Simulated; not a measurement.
A run on Sr3CaF8 on the sites of the fluorite structure (relaxed group Cmmm) left the output below. The starting cell comes from a relaxation with PBE.

Structure:
```cif
data_structure
_symmetry_space_group_name_H-M 'P 1'
_symmetry_Int_Tables_number 1
_cell_length_a 7.0707
_cell_length_b 7.0707
_cell_length_c 4.0859
_cell_angle_alpha 90.000
_cell_angle_beta 90.000
_cell_angle_gamma 109.589
_cell_volume 192.45
loop_
_atom_site_label
_atom_site_type_symbol
_atom_site_fract_x
_atom_site_fract_y
_atom_site_fract_z
_atom_site_occupancy
Sr1 Sr 0.00000 0.50000 0.00000 1
F1 F 0.38054 0.13637 0.50000 1
F2 F 0.13637 0.38054 0.50000 1
Ca1 Ca 0.50000 0.50000 0.50000 1
F3 F 0.87436 0.12564 0.00000 1
F4 F 0.61880 0.38120 0.00000 1
Sr2 Sr 0.00000 0.00000 0.50000 1
F5 F 0.38120 0.61880 0.00000 1
F6 F 0.12564 0.87436 0.00000 1
Sr3 Sr 0.50000 0.00000 0.00000 1
F7 F 0.86363 0.61946 0.50000 1
F8 F 0.61946 0.86363 0.50000 1
```

The output, standing remarks left out:
```
Functional definition: PBEsol
Crystal: 12 atoms, lattice volume = 192.452 Å³
Basis set: ecut = 420 eV, 3803 PW (Γ)
Bands: 60, of which v1, the nominal top of the filled ones, is band 48 counted from 1 (47 counted from 0)
Symmetry: 8 space group operations
Space group: Cmmm (ITA 65)
k-points: 28 of 96
preconditioner: auto → Resta (q_TF=auto, 2.430 Å⁻¹)  ε∞=3.2  [insulator: Δε(μ)=6.364 eV  σ=0.020 eV  ℏωp=25.1 eV]
SCF 1 converged in 7 iterations: F = -18698.770098 eV  dr2 = 6.90e-8
relax step 1: F+E_penalty+E_count = -18698.77009812 eV  max|allowed force component| = 1.266e-2 eV/Å  Δτ_max = 0.0000 Å  P = -3.416 GPa  Ω = 192.452 Å³
SCF 2 converged in 7 iterations: F = -18698.882559 eV  dr2 = 3.94e-7
relax step 2: F+E_penalty+E_count = -18698.88255896 eV  max|allowed force component| = 1.539e-1 eV/Å  Δτ_max = 0.0160 Å  P = +1.880 GPa  Ω = 179.619 Å³
SCF 3 converged in 7 iterations: F = -18698.896942 eV  dr2 = 8.41e-8
relax step 3: F+E_penalty+E_count = -18698.89694158 eV  max|allowed force component| = 4.032e-2 eV/Å  Δτ_max = 0.0220 Å  P = -0.089 GPa  Ω = 183.798 Å³
SCF 4 converged in 6 iterations: F = -18698.897738 eV  dr2 = 1.47e-8
relax step 4: F+E_penalty+E_count = -18698.89773773 eV  max|allowed force component| = 8.333e-3 eV/Å  Δτ_max = 0.0058 Å  P = -0.037 GPa  Ω = 183.708 Å³
SCF 5 converged in 6 iterations: F = -18698.898087 eV  dr2 = 1.30e-9
relax step 5: F+E_penalty+E_count = -18698.89808661 eV  max|allowed force component| = 1.895e-4 eV/Å  Δτ_max = 0.0011 Å  P = -0.001 GPa  Ω = 183.620 Å³
SCF 6 converged in 7 iterations: F = -18698.875734 eV  dr2 = 3.17e-11
relax step 6: F+E_penalty+E_count = -18698.87573430 eV  max|allowed force component| = 2.242e-4 eV/Å  Δτ_max = 0.0000 Å  P = -0.277 GPa  Ω = 183.620 Å³  (SCF on a basis re-selected at this cell)
SCF 7 converged in 5 iterations: F = -18698.878465 eV  dr2 = 7.16e-8
relax step 7: F+E_penalty+E_count = -18698.87846487 eV  max|allowed force component| = 5.773e-5 eV/Å  Δτ_max = 0.0002 Å  P = -0.004 GPa  Ω = 182.991 Å³
SCF 8 converged in 7 iterations: F = -18698.875937 eV  dr2 = 2.08e-11
relax step 8: F+E_penalty+E_count = -18698.87593738 eV  max|allowed force component| = 6.007e-5 eV/Å  Δτ_max = 0.0000 Å  P = -0.020 GPa  Ω = 182.991 Å³  (SCF on a basis re-selected at this cell)
SCF converged after 7 iterations
Free energy (F): -18698.875937 eV
Fermi energy:    6.783485 eV
--- Per-component energies (eV) ---
  E_band       = -606.101624
  E_kinetic    = 2672.792539
  E_local      = -7152.157260
  E_nonlocal   = 1265.590665
  E_hartree    = 2400.118727
  E_xc         = -1287.265195
  E_vxc        = -1475.853900
  E_paw        = -10319.722836
  E_vpaw       = -716.727231
  E_ewald      = -6279.110291
  E_core_change = 0.861378
--- Stress (GPa, compression-positive) ---
       -0.021459       0.000000       0.000000
        0.000000      -0.019314       0.000000
        0.000000       0.000000      -0.019482
  P = ⅓ Tr σ = -0.0201 GPa (-0.201 kbar)
--- Relaxed structure (6 steps of the walk, 6 accepted, 2 SCFs on fresh bases) ---
  F+E_penalty+E_count = -18698.87593738 eV   max|allowed force component| = 6.007e-5 eV/Å
  cell:  # Å, volume = 182.9909 Å³
    - [4.008737, -5.682052, 0.000000]
    - [4.008737, 5.682052, 0.000000]
    - [0.000000, 0.000000, 4.016860]
  atoms:
    - { symbol: Sr, position: [0.000000, 0.500000, 0.000000] }
    - { symbol: F, position: [0.380518, 0.136524, 0.500000] }
    - { symbol: F, position: [0.136524, 0.380518, 0.500000] }
    - { symbol: Ca, position: [0.500000, 0.500000, 0.500000] }
    - { symbol: F, position: [0.874400, 0.125600, 0.000000] }
    - { symbol: F, position: [0.618631, 0.381369, 0.000000] }
    - { symbol: Sr, position: [0.000000, 0.000000, 0.500000] }
    - { symbol: F, position: [0.381369, 0.618631, 0.000000] }
    - { symbol: F, position: [0.125600, 0.874400, 0.000000] }
    - { symbol: Sr, position: [0.500000, 0.000000, 0.000000] }
    - { symbol: F, position: [0.863476, 0.619482, 0.500000] }
    - { symbol: F, position: [0.619482, 0.863476, 0.500000] }
```

Q: Which of these blocks stood in the input: relax, gw, phonons, dielectric, magnetization (spin_orbit)?

A: relax. The relax steps with a changing cell volume need the relax block with cell.

Q: Which k mesh was typed?

A: 4×4×6, Γ-centred. This is one of several that fit.

Q: How were the bands filled?

A: With smearing of width σ = 0.02 eV (Fermi-Dirac in this run).

Wall time 14 s on 1 × NVIDIA H100 80GB HBM3 with 2 threads of AMD EPYC 7R13 Processor (Zen 3) (shared host); peak host memory 1.2 GiB.

No spin polarisation. The prototype was imposed, so other structures may be more stable.
